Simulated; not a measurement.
## GeCl$_{2}$: phonons across the zone

Theory: DFT PBE+D3(BJ), scalar-relativistic, plane waves, PAW. Plane waves to 420 eV; Γ-centred k mesh 10×10×2; fixed occupations. No spin polarisation. Phonons by linear response, acoustic sum rule imposed.

Equilibrium structure at this level:
```yaml
crystal:
  lattice:
    - [3.88048, 0.00000, 0.00000]
    - [-1.94024, 3.36059, 0.00000]
    - [0.00000, 0.00000, 13.22638]
  atoms:
    - { symbol: Ge, position: [0.00000, 0.00000, 0.00000] }
    - { symbol: Ge, position: [0.00000, 0.00000, 0.50000] }
    - { symbol: Cl, position: [0.66667, 0.33333, 0.11289] }
    - { symbol: Cl, position: [0.33333, 0.66667, 0.88711] }
    - { symbol: Cl, position: [0.66667, 0.33333, 0.38711] }
    - { symbol: Cl, position: [0.33333, 0.66667, 0.61289] }
```

It was reached by relaxing an invented guess, and it needn't be the stable form of this composition. The q mesh is coarse, so values between its points are rough.

Force constants from linear response on a 2×2×1 q mesh.

Question: Is the structure dynamically stable on the q mesh?

Answer: No: at q = (0.000, -0.500, 0.000) a mode is imaginary, 71i cm⁻¹.

Question: Give the frequencies (cm⁻¹) at the zone-boundary points of high symmetry (interpolated where a point lies off the q mesh).

Answer:
| point | q | frequencies |
| --- | --- | --- |
| M | 0.500 0.000 0.000 | 71i 67i 66i 62i 53 59 71 72 109 116 142 143 160 171 197 199 213 226 |
| K | 0.333 0.333 0.000 | 44 47 47 49 54 54 79 79 130 130 132 132 141 141 181 181 194 194 |
| A | 0.000 0.000 0.500 | 9i 9i 9i 9i 28 28 32 32 32 32 151 151 151 151 198 198 257 257 |
| L | 0.500 0.000 0.500 | 69i 69i 64i 64i 56 56 71 71 112 112 142 142 166 166 198 198 220 220 |
| H | 0.333 0.333 0.500 | 47 47 50 50 51 51 79 79 130 130 132 132 141 141 182 182 193 193 |

Timing: the PBE+D3(BJ) phonon run behind this took 12 min (wall time) on one thread of Arm Neoverse V2, with a peak memory of 1.5 GiB. Command: `dft run input.yaml --threads 1 --pin off --max-ram 2048MiB --backend cpu --events-out ev --progress --plain --runs-dir out`. The host was shared, so the time is rough. The program was a development build.
